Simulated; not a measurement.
What moves the pressure of TiO?

```xyz
2
Lattice="0.0000 2.1406 2.1406 2.1406 0.0000 2.1406 2.1406 2.1406 0.0000" Properties=species:S:1:pos:R:3 pbc="T T T"
Ti    0.0000    0.0000    0.0000
O     2.1406    2.1406    2.1406
```

Atoms are numbered in the order listed.

The cell was built from the rocksalt type and relaxed in the same program, and has space group Fm-3m; it needn't be a known or the stable phase.

All numbers below come from DFT, PBE, all-electron LAPW, scalar-relativistic.

Sampling and basis: a Γ-centred 14×14×14 k mesh, Fermi–Dirac smearing of 0.05 eV, basis error target 0.5 meV/atom, no spin polarisation.

In this reference run the pressure is 0.0 GPa (positive in compression). Each change below is made alone, on the same k mesh, with fractional coordinates held unless an atom is moved; x, y and z are the Cartesian axes.

**Question.** One change shifts the pressure by -11.1 GPa. Which?
A. volume scaled by 0.98
B. equal xy, yz and zx engineering shear strains of -3 %
C. atom 2 (O) moved by (0.0693, 0.0693, 0.0693) Å
D. volume scaled by 1.02
E. x and y strained by +3 %, z held

**Answer.** E. The others give: volume scaled by 1.02, -4.2 GPa; volume scaled by 0.98, +4.7 GPa; atom 2 (O) moved by (0.0693, 0.0693, 0.0693) Å, +1.8 GPa; equal xy, yz and zx engineering shear strains of -3 %, +0.2 GPa.

Time and hardware: 6 timed runs behind this (inputs of 2 atoms) took 22 to 63 s of wall time each (median 34 s), on one thread (processor not recorded). The program was a development build.
